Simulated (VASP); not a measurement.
# ZnSe (R3m) in VASP: notebook

The runs below take ZnSe through single point, with PBE, r2SCAN.

Program: VASP 6.6.1. These are calculated values, not measurements. Logs are shortened: lines on timing, memory, paths and dates and some standing lists are left out, and cuts for length are marked.

## Step 1: The cell of the first run

It takes space group R3m (No. 160, trigonal). The conventional cell has a = 4.006 Å, b = 4.006 Å, c = 9.368 Å, α = 90.00°, β = 90.00°, γ = 120.00°. Around Zn (site symmetry 3m) lie 4 Se at 2.40 to 2.42 Å. Se (site symmetry 3m) is surrounded by 4 Zn at 2.40 to 2.42 Å.

The cell was built by a generator and needn't be a form met in nature.

## Step 2: Single point, PBE (shear_111 strain -4.5%)

The input, INCAR:

```
SYSTEM = ZnSe
  PREC = Accurate
  ENCUT = 520
  EDIFF = 1E-6
  ISMEAR = -1
  SIGMA = 0.02
  LREAL = .FALSE.
  LASPH = .TRUE.
  NELM = 80
  ALGO = Normal
  ISIF = 2
  LWAVE = .FALSE.
  LCHARG = .TRUE.
  GGA = PE
  LELF = .TRUE.
  LVHAR = .TRUE.
  NBANDS = 16
```

The input, KPOINTS:

```
regular mesh
0
G
  8 8 8
  0 0 0
```

The input, POSCAR:

```
ZnSe
1.0
   -0.0853502765      2.7470704040      2.7470704040
    2.7470704040     -0.0853502765      2.7470704040
    2.7470704040      2.7470704040     -0.0853502765
Zn Se
1 1
Direct
   -0.0032026823     -0.0032026823     -0.0032026823
    0.2532026823      0.2532026823      0.2532026823
```

Potentials or basis: VASP PAW PBE potentials, release 64 (Zn, Se).

Launch:

```bash
cat potpaw_PBE.64/Zn/POTCAR potpaw_PBE.64/Se/POTCAR > POTCAR
mpirun -np 1 vasp_std > vasp.out
```

OUTCAR:

```text
SYSTEM = ZnSe
   PREC = Accurate
   ENCUT = 520
   EDIFF = 1E-6
   ISMEAR = -1
   LREAL = .FALSE.
   LASPH = .TRUE.
   NELM = 80
   ISIF = 2
   GGA = PE

 ion  position               nearest neighbor table
   1  0.997  0.997  0.997-   2 2.40   2 2.42   2 2.42   2 2.42
   2  0.253  0.253  0.253-   1 2.40   1 2.42   1 2.42   1 2.42

  LATTYP: Found a trigonal (rhomboedric) cell.
 ALAT       =     3.8858816604
 COS(alpha) =     0.4687042129

  Lattice vectors:

 A1 = (  -0.0853502765,   2.7470704040,   2.7470704040)
 A2 = (   2.7470704040,  -0.0853502765,   2.7470704040)
 A3 = (   2.7470704040,   2.7470704040,  -0.0853502765)

Analysis of symmetry for initial positions (statically):
=====================================================================
 Subroutine PRICEL returns:
 Original cell was already a primitive cell.

 Routine SETGRP: Setting up the symmetry group for a
 trigonal (rhombohedral) supercell.

 Subroutine GETGRP returns: Found  6 space group operations
 (whereof  6 operations were pure point group operations)
 out of a pool of 12 trial point group operations.

The static configuration has the point symmetry C_3v.

Analysis of symmetry for dynamics (positions and initial velocities):
=====================================================================
 Subroutine PRICEL returns:
 Original cell was already a primitive cell.

 Routine SETGRP: Setting up the symmetry group for a
 trigonal (rhombohedral) supercell.

 Subroutine GETGRP returns: Found  6 space group operations
 (whereof  6 operations were pure point group operations)
 out of a pool of 12 trial point group operations.

The dynamic configuration has the point symmetry C_3v.

 Subroutine INISYM returns: Found  6 space group operations
 (whereof  6 operations are pure point group operations),
 and found     1 'primitive' translations

----------------------------------------------------------------------------------------

                                     Primitive cell

  volume of cell :      43.3926

  direct lattice vectors                    reciprocal lattice vectors
    -0.085350277  2.747070404  2.747070404    -0.173741861  0.179313039  0.179313039
     2.747070404 -0.085350277  2.747070404     0.179313039 -0.173741861  0.179313039
[... 75 lines left out ...]
 SYSTEM =  ZnSe
   PREC   = accura    normal or accurate (medium, high low for compatibility)
   ISTART =      0    job   : 0-new  1-cont  2-samecut
   ICHARG =      2    charge: 1-file 2-atom 10-const
   ISPIN  =      1    spin polarized calculation?
   LNONCOLLINEAR =      F non collinear calculations
   LSORBIT =      F    spin-orbit coupling
   LASPH  =      T    aspherical Exc in radial PAW
   ENCUT  =  520.0 eV  38.22 Ry    6.18 a.u.   7.23  7.23  7.23*2*pi/ulx,y,z
   NELM   =     80;   NELMIN=  2; NELMDL= -5     # of ELM steps
   EDIFF  = 0.1E-05   stopping-criterion for ELM
   LREAL  =      F    real-space projection
   EDIFFG = 0.1E-04   stopping-criterion for IOM
   NSW    =      0    number of steps for IOM
   IBRION =     -1    ionic relax: 0-MD 1-quasi-New 2-CG
   NFREE  =      0    steps in history (QN), initial steepest desc. (CG)
   ISIF   =      2    stress and relaxation
   ISYM   =      2    0-nonsym 1-usesym 2-fastsym
   POTIM  = 0.5000    time-step for ionic-motion
   TEBEG  =    0.0;   TEEND  =   0.0 temperature during run
   PSTRESS=    0.0 pullay stress
   NELECT =      18.0000    total number of electrons
   NUPDOWN=      -1.0000    fix difference up-down
   EMIN   =  10.00;   EMAX   =-10.00  energy-range for DOS
   EFERMI =   0.00;   METHOD = LEGACY
   ISMEAR =    -1;   SIGMA  =   0.02  broadening in eV -4-tet -1-fermi 0-gaus
   EFERMI_NEDOS =   21; number of points for ismear=-14 and -15
   IALGO  =     38    algorithm
   IMIX   =      4    mixing-type and parameters
     AMIX     =   0.40;   BMIX     =  1.00
     AMIX_MAG =   1.60;   BMIX_MAG =  1.00
  volume/ion in A,a.u.               =      21.70       146.41
  Fermi-wavevector in a.u.,A,eV,Ry     =   1.220938  2.307239 20.282079  1.490691
  Thomas-Fermi vector in A             =   2.356138
   LORBIT       =      0    0 simple, 1 ext, 2 COOP (PROOUT), +10 PAW based schemes
   GGA     = PE    functional components
   LHFCALC =     F    Hartree Fock is set to
   AEXX    =    0.0000 exact exchange contribution
   IVDW    =     0    specifies the selected vdW correction
   LEPSILON=     F    determine dielectric tensor
   LRPA    =     F    only Hartree local field effects (RPA)
 non-spin polarized calculation
  energy-cutoff  :      520.00
  volume of cell :       43.39
 maximum number of plane-waves:      1190
 NGX is ok and might be reduce to    30
   NGX = 15   NGY = 15   NGZ = 15

 number of electron      17.9999996 magnetization

 Free energy of the ion-electron system (eV)
  ---------------------------------------------------
  ext. energy  EPLUGINS =         0.00000000
  ---------------------------------------------------
  free energy    TOTEN  =        -5.95217682 eV

  energy without entropy =       -5.95217682  energy(sigma->0) =       -5.95217682

 E-fermi :   2.5716     XC(G=0):  -9.5444

 val. band max:        2.2050114085   @ k =   0.0000   0.0000   0.0000
 cond. band min:       3.4879741897   @ k =   0.0000   0.0000   0.0000
 fundamental gap:      1.2829627813
 Fermi energy:         2.5716330563

 k-point     1 :       0.0000    0.0000    0.0000
  band No.  band energies     occupation
      1     -11.5375      2.00000
      2      -4.7042      2.00000
      3      -4.7042      2.00000
      4      -4.6715      2.00000
      5      -4.2823      2.00000
      6      -4.2823      2.00000
[... 433 lines left out ...]
      3      -4.6163      2.00000
      4      -4.5758      2.00000
      5      -4.3019      2.00000
      6      -4.2510      2.00000
[... 8 lines left out ...]
     15      13.8613      0.00000
     16      14.8410      0.00000

 [... further k-points ...]
[... 5 lines left out ...]
  --------------------------------------------------------------------------------------
  -------------------------------------------------------------------------------------
  Total        1.5797441      1.5797441      1.5797441      0.3161038      0.3161038      0.3161038
  in kB       58.3286122     58.3286122     58.3286122     11.6714449     11.6714449     11.6714449
  external PRESSURE =      58.3286122 kB  Pullay stress =       0.0000000 kB

 VOLUME and BASIS-vectors are now :
 -----------------------------------------------------------------------------
  energy-cutoff  :      520.00
  volume of cell :       43.39
      direct lattice vectors                 reciprocal lattice vectors
    -0.085350277  2.747070404  2.747070404    -0.173741861  0.179313039  0.179313039
     2.747070404 -0.085350277  2.747070404     0.179313039 -0.173741861  0.179313039
     2.747070404  2.747070404 -0.085350277     0.179313039  0.179313039 -0.173741861

 POSITION                                       TOTAL-FORCE (eV/Angst)
 -----------------------------------------------------------------------------------
      5.39147      5.39147      5.39147        -0.008349     -0.008349     -0.008349
      1.36952      1.36952      1.36952         0.008349      0.008349      0.008349
 -----------------------------------------------------------------------------------
    total drift:                               -0.000220     -0.000220     -0.000219

  FREE ENERGIE OF THE ION-ELECTRON SYSTEM (eV)
  ---------------------------------------------------
  free  energy   TOTEN  =        -5.9521768212 eV

  energy  without entropy=       -5.9521768212  energy(sigma->0) =       -5.95217682
```

OSZICAR:

```text
N       E                     dE             d eps       ncg     rms          rms(c)
DAV:   1     0.854010027514E+02    0.85401E+02   -0.88135E+03  2080   0.131E+03
DAV:   2    -0.890768712545E+00   -0.86292E+02   -0.80882E+02  2312   0.250E+02
DAV:   3    -0.620316319684E+01   -0.53124E+01   -0.52926E+01  2512   0.610E+01
DAV:   4    -0.624392395371E+01   -0.40761E-01   -0.40757E-01  2512   0.569E+00
DAV:   5    -0.624410395248E+01   -0.18000E-03   -0.18000E-03  2616   0.349E-01    0.519E+00
DAV:   6    -0.597292080087E+01    0.27118E+00   -0.53642E-01  3032   0.247E+01    0.392E+00
DAV:   7    -0.595223697487E+01    0.20684E-01   -0.16508E-01  2416   0.367E+00    0.165E+00
DAV:   8    -0.595190136483E+01    0.33561E-03   -0.47405E-03  2808   0.764E-01    0.470E-01
DAV:   9    -0.595207903144E+01   -0.17767E-03   -0.11579E-03  2400   0.260E-01    0.640E-02
DAV:  10    -0.595218922141E+01   -0.11019E-03   -0.23368E-04  2648   0.118E-01    0.254E-02
DAV:  11    -0.595217560494E+01    0.13616E-04   -0.46290E-05  2472   0.638E-02    0.522E-03
DAV:  12    -0.595217660908E+01   -0.10041E-05   -0.64501E-06  2696   0.155E-02    0.233E-03
DAV:  13    -0.595217682125E+01   -0.21217E-06   -0.38225E-07  1944   0.505E-03
   1 F= -.59521768E+01 E0= -.59521768E+01  d E =-.165360E-10
```

Run time: 45 s. Hardware: 1 thread of Intel Xeon Platinum 8375C at 2.90GHz (Ice Lake), shared host; peak memory 0.19 GiB.

What came out:

```
Free energy            : -5.9522 eV
Pressure               : 5.8 GPa
Largest force          : 0.014 eV/Å
Band gap on the k mesh : 1.28 eV, direct
```

Forces in eV/Å, atoms in the order of the input:
```
Zn  -0.008 -0.008 -0.008
Se   0.008  0.008  0.008
```

## Step 3: Single point, r2SCAN (shear_111 strain -4.5%)

The input, INCAR:

```
PREC = Accurate
ENCUT = 520
EDIFF = 1E-6
ISMEAR = 0
SIGMA = 0.01
LREAL = F
LASPH = T
NELM = 80
ALGO = Normal
ISIF = 2
LWAVE = F
LCHARG = F
METAGGA = R2SCAN
LMIXTAU = T
NBANDS = 16
```

The input, KPOINTS:

```
regular mesh
0
Gamma
  8 8 8
```

POSCAR is that of step 2.

Potentials or basis: VASP PAW PBE potentials, release 64 (Zn, Se).

Launch:

```bash
cat potpaw_PBE.64/Zn/POTCAR potpaw_PBE.64/Se/POTCAR > POTCAR
mpirun -np 1 vasp_std > vasp.out
```

OUTCAR:

```text
PREC = Accurate
   ENCUT = 520
   EDIFF = 1E-6
   ISMEAR = 0
   LREAL = F
   LASPH = T
   NELM = 80
   ISIF = 2
   METAGGA = R2SCAN

 ion  position               nearest neighbor table
   1  0.997  0.997  0.997-   2 2.40   2 2.42   2 2.42   2 2.42
   2  0.253  0.253  0.253-   1 2.40   1 2.42   1 2.42   1 2.42

  LATTYP: Found a trigonal (rhomboedric) cell.
 ALAT       =     3.8858816604
 COS(alpha) =     0.4687042129

  Lattice vectors:

 A1 = (  -0.0853502765,   2.7470704040,   2.7470704040)
[... 627 lines left out ...]
      3      -5.0691      2.00000
      4      -5.0225      2.00000
      5      -4.7201      2.00000
      6      -4.6699      2.00000
[... 8 lines left out ...]
     15      14.2587      0.00000
     16      15.2352      0.00000

 [... further k-points ...]
[... 5 lines left out ...]
  --------------------------------------------------------------------------------------
  -------------------------------------------------------------------------------------
  Total        0.9349079      0.9349079      0.9349079      0.3338496      0.3338496      0.3338496
  in kB       34.5194401     34.5194401     34.5194401     12.3266712     12.3266712     12.3266712
  external PRESSURE =      34.5194401 kB  Pullay stress =       0.0000000 kB

 VOLUME and BASIS-vectors are now :
 -----------------------------------------------------------------------------
  energy-cutoff  :      520.00
  volume of cell :       43.39
      direct lattice vectors                 reciprocal lattice vectors
    -0.085350277  2.747070404  2.747070404    -0.173741861  0.179313039  0.179313039
     2.747070404 -0.085350277  2.747070404     0.179313039 -0.173741861  0.179313039
     2.747070404  2.747070404 -0.085350277     0.179313039  0.179313039 -0.173741861

 POSITION                                       TOTAL-FORCE (eV/Angst)
 -----------------------------------------------------------------------------------
      5.39147      5.39147      5.39147         0.001841      0.001841      0.001841
      1.36952      1.36952      1.36952        -0.001841     -0.001841     -0.001841
 -----------------------------------------------------------------------------------
    total drift:                               -0.001079     -0.001079     -0.001079

  FREE ENERGIE OF THE ION-ELECTRON SYSTEM (eV)
  ---------------------------------------------------
  free  energy   TOTEN  =       -24.8713739899 eV

  energy  without entropy=      -24.8713739899  energy(sigma->0) =      -24.87137399
```

Run time: 3.7 min. Hardware: 1 thread of Intel Xeon Platinum 8375C at 2.90GHz (Ice Lake), shared host; peak memory 0.19 GiB.

What came out:

```yaml
Free_energy: -24.8714 eV
Pressure: 3.5 GPa
Largest_force: 0.003 eV/Å
Band_gap_on_the_k_mesh: 1.86 eV, direct
```

Forces on the atoms (eV/Å):
```
Zn   0.002  0.002  0.002
Se  -0.002 -0.002 -0.002
```

Stress tensor (GPa, compression positive):
```
3.45 1.23 1.23
1.23 3.45 1.23
1.23 1.23 3.45
```

Caveat: the PAW data sets were made with another functional, which shifts forces and pressure a little.
